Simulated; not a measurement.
Cu Kα1 powder pattern (kinematic, no thermal factors).
2θ (°) (relative intensity): 20.73 (2), 24.77 (100), 28.67 (13), 28.68 (6), 40.99 (21), 41.00 (42), 48.48 (32), 48.50 (16), 50.79 (5), 59.36 (7), 59.39 (3), 65.31 (6), 65.33 (13), 67.23 (2), 67.24 (2), 67.26 (2), 74.67 (14), 74.69 (7), 80.07 (7), 80.08 (4), 80.11 (4), 88.90 (2), 88.92 (5)

The pattern is computed from a structure relaxed with DFT PBE, scalar-relativistic, plane waves, PAW. No spin polarisation. Its elements are Al, Ga, Sb.

Question: Give the structure.

Answer: Al2GaSb3.
Space group I-4m2 (No. 119). a = 4.400 Å, b = 4.400 Å, c = 18.660 Å, α = 90.00°, β = 90.00°, γ = 90.00°
| atom | site | symmetry | x | y | z |
| --- | --- | --- | --- | --- | --- |
| Al | 4f | 2mm. | 0.0000 | 0.5000 | 0.0835 |
| Ga | 2d | -4m2 | 0.5000 | 0.0000 | 0.2500 |
| Sb | 4e | 2mm. | 0.5000 | 0.5000 | 0.3332 |
| Sb | 2b | -4m2 | 0.5000 | 0.5000 | 0.0000 |

A pattern alone doesn't exclude other cells with like lines; this is the one computed.

It was reached by relaxing an invented guess, and it needn't be the stable form of this composition.

Wall time of the runs with 6 atoms in the input, where recorded: PBE cell relaxation, 13 min; PBE single point, 17 min. They ran on one thread of Intel Xeon at 2.5 GHz (Skylake/Cascade Lake). Each time covers all that its run computed. The hosts were shared with other jobs. The program was a development build.
